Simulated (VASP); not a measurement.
Cutoff convergence: BaO

System: BaO (rock salt type, first atom moved by 0.06 Å along [111]), 2 atoms in the cell.

```
CELL_PARAMETERS angstrom
0.00000 2.79500 2.79500
2.79500 0.00000 2.79500
2.79500 2.79500 0.00000
ATOMIC_POSITIONS crystal
Ba 0.00620 0.00620 0.00620
O 0.50000 0.50000 0.50000
```

Level of theory: HSE06, plane waves, standard recommended PAW potentials in VASP 6.6.1.

Orbitals from an earlier step on the same cell; potentials Ba_sv O; PREC = Normal; HFSCREEN = 0.208; HFRCUT = 0; PRECFOCK = Fast; k-mesh 4×4×4 Γ-centred; Fermi–Dirac smearing of 0.05 eV; no spin polarisation; no spin–orbit coupling.

```csv
cutoff (eV),E − E(top) (meV/atom),pressure at fixed basis (GPa),rms force change (meV/Å)
360,-33.8,-5.84,1.0
400,-11.8,-2.82,0.3
460,-2.0,-1.03,0.0
520,0.0,-0.71,0.0
```

Against the 520 eV run, no lower cutoff brings the total energy within 1 meV/atom. Forces lie within 10 meV/Å (rms) from 360 eV on. The pressure at a fixed basis moves by -5.13 GPa at 360 eV.

The k-mesh is modest, so these values aren't fully converged in k. Potentials made with PBE were used with another functional.

TOTEN holds a cutoff-dependent correction for the basis error of the free atoms, and the grids can change too, so it isn't variational and can rise with the cutoff.

Cost: 4 timed runs behind this (inputs of 2 atoms) took 37 s to 1.7 min of wall time each, on one MPI rank (processor not recorded). Launch command: `vasp_std`. The hosts were shared with other jobs, which can slow a run.
